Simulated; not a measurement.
RbAcSe2 (NaFeO2-type structure)

Level of theory: DFT, LDA, scalar-relativistic, no spin polarisation; plane waves to 600 eV with PAW datasets, 6×6×6 k-mesh, Gaussian smearing of 0.05 eV; PAW files: the program's generated set soft_2.

```yaml
crystal:
  lattice:
    - [2.25331, 1.30095, 7.72192]
    - [-2.25331, 1.30095, 7.72192]
    - [0.00000, -2.60190, 7.72192]
  atoms:
    - { symbol: Rb, position: [0.50000, 0.50000, 0.50000] }
    - { symbol: Ac, position: [0.00000, 0.00000, 0.00000] }
    - { symbol: Se, position: [0.26253, 0.26253, 0.26253] }
    - { symbol: Se, position: [0.73747, 0.73747, 0.73747] }
```

The cell came from substitution into a structure type; whether the compound takes it is for experiment to say.

The cell above was scaled in volume, and shape and atoms were relaxed at each volume within its symmetry. Energies are counted from the cell above.

The cell is relaxed to zero pressure at this level.

| V (Å³/atom) | ΔE (meV/atom) | P (GPa) | gap on the mesh (eV) |
| --- | --- | --- | --- |
| 32.60 | 6.7 | 1.62 | 2.18 |
| 33.28 | 1.6 | 0.77 | 2.22 |
| 33.95 | 0.0 | 0.02 | 2.26 |
| 34.63 | 1.4 | -0.65 | 2.30 |
| 35.31 | 5.4 | -1.24 | 2.33 |

Q: What do the points give for the equilibrium volume, the bulk modulus and its pressure derivative (third-order Birch–Murnaghan)?

A: V0 = 33.97 Å³/atom, B0 = 35 GPa, B0′ = 5.0.

B0·V0 = 35.3 GPa × 33.97 Å³ = 7.48 eV/atom sets the scale: near the minimum ΔE ≈ ½ B0 V0 x², with x = V/V0 − 1, and a pressure of 0.4 GPa squeezes the volume by about 1 %. At the ends of the curve: x = −4.0 % predicts 6.1 meV/atom and the run gives 6.7; x = +3.9 % predicts 5.8 meV/atom and the run gives 5.4. The curve is steeper than the parabola on the compressed side and flatter on the expanded side: the bulk modulus rises with pressure.

Semilocal functionals underestimate band gaps, commonly by a third or more. No spin–orbit coupling, a notable omission for heavy elements.

Wall times with 4 atoms in the input, where recorded: LDA fixed-volume relaxation (4 runs), 37 to 41 s each; LDA single point, 45 s. They ran on 4 threads of Arm Neoverse N1. Launch command: `dft run input.yaml --threads 4 --pin off --max-ram 4096MiB --backend cpu --events-out ev --progress --plain --runs-dir out`. This isn't a like-for-like benchmark. The hosts were shared, and the program was a development build.
